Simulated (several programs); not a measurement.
Many methods on one cell: CsCl (h-MgO type)

CsCl, h-MgO type, relaxed with r2SCAN in the unnamed code, was computed with several methods. Space group P6_3/mmc (No. 194), hexagonal; a = 5.939 Å, c = 6.954 Å in the conventional setting, 53.10 Å³ an atom. Around Cs lie 5 Cl at 3.43–3.48 Å; around Cl lie 5 Cs at 3.43–3.48 Å. The structure was generated, not taken from experiment, and needn't be the ground state; spin polarisation is off.

```yaml
crystal:
  lattice:
    - [5.93861, 0.00000, 0.00000]
    - [-2.96930, 5.14298, 0.00000]
    - [0.00000, 0.00000, 6.95421]
  atoms:
    - { symbol: Cs, position: [0.33333, 0.66667, 0.25000] }
    - { symbol: Cs, position: [0.66667, 0.33333, 0.75000] }
    - { symbol: Cl, position: [0.66667, 0.33333, 0.25000] }
    - { symbol: Cl, position: [0.33333, 0.66667, 0.75000] }
```

Gaps and times are for a single point on this cell; volume and bulk modulus come from each method's own relaxation or energy curve at fixed shape, which is too stiff where a cell has free coordinates or axes. Times are rough, from shared hosts (Arm Neoverse V1; NVIDIA H100 80GB HBM3), and each method has its own mesh and cell size. A double dagger marks a value from a curve with shape and coordinates held. PM6 (MOPAC), PM7 (MOPAC), GFN1-xTB (tblite), GFN2-xTB (tblite) treat a cluster of cells at its zone centre, which samples few k points: where these miss a band edge, the gap comes out too large for that reason alone. Gaps from k meshes are read at a limited set of points (mesh, symmetry points, PBE's band edges), so each method's own least gap may be somewhat smaller. Force fields have no electrons; where one was fitted to this phase, its volume and modulus reflect the fit. xTB and the PM methods were fitted mostly to molecules, and can miss a solid's gap by electronvolts. Minimal bases can be far off for gaps. Times of the plane-wave ladder aren't listed, since it ran on unlike processors and cards. G0W0 is at finite bands, cutoff and mesh. d marks a direct gap, i an indirect one (no mark: not told apart), a dash a value that wasn't computed or didn't pass its checks.

| method | kind | gap (eV) | own volume (Å³/atom) | bulk modulus (GPa) | atoms computed | processor time |
| --- | --- | --- | --- | --- | --- | --- |
| PBEsol | semilocal | – | 50.48 | – | 4 | – |
| ffield.eim (LAMMPS) | force field | – | – | – | 4 | – |
| PM7 (MOPAC) | semi-empirical | 8.43 | – | – | cluster | – |
| PM6 (MOPAC) | semi-empirical | 10.80 | – | – | cluster | – |
| GFN1-xTB (tblite) | tight binding | 3.39 | – | – | cluster | – |
| light PBE (260 eV and a coarse mesh) | light plane-wave | 4.48 d | – | – | 4 | 1.8 s |
| GFN2-xTB (tblite) | tight binding | 3.95 | 56.90‡ | 2‡ | cluster | – |
| PBE | semilocal | 4.49 d | 54.11 | 10‡ | 4 | – |
| LDA | semilocal | 4.24 d | 47.21 | – | 4 | – |
| PBE/SZV (CP2K) | small basis | 2.68 d | 57.79‡ | 11‡ | 4 | – |
| r2SCAN | semilocal | 5.09 d | 53.10 | 11‡ | 4 | – |
| PBE/DZVP (CP2K) | small basis | 4.47 d | 53.88‡ | 11‡ | 4 | – |
| PBE+SOC | semilocal | 4.47 i | – | – | 4 | – |
| G0W0@r2SCAN (180 eV screening cutoff) | many-body | 7.51 | – | – | 4 | – |
| PBE/single zeta (GPAW) | small basis | 4.29 d | – | – | 4 | – |
| G0W0@PBE (260 eV screening cutoff) | many-body | 7.27 | – | – | 4 | – |

Against r2SCAN (5.09 eV) and with closed or daggered gaps left aside, the nearest gap at the points sampled is that of PBE (-0.60 eV) and the farthest that of PM6 (MOPAC) (+5.71 eV). r2SCAN is only a yardstick of convenience: semilocal gaps usually lie below measured ones, which GLLB-SC and hybrids aim to mend.

Volumes against r2SCAN's: PBEsol -4.9 %, PBE +1.9 %, LDA -11.1 %.

Runs without a result: GLLB-SC (GPAW) (single point).

Only the rows marked +SOC include spin-orbit coupling.
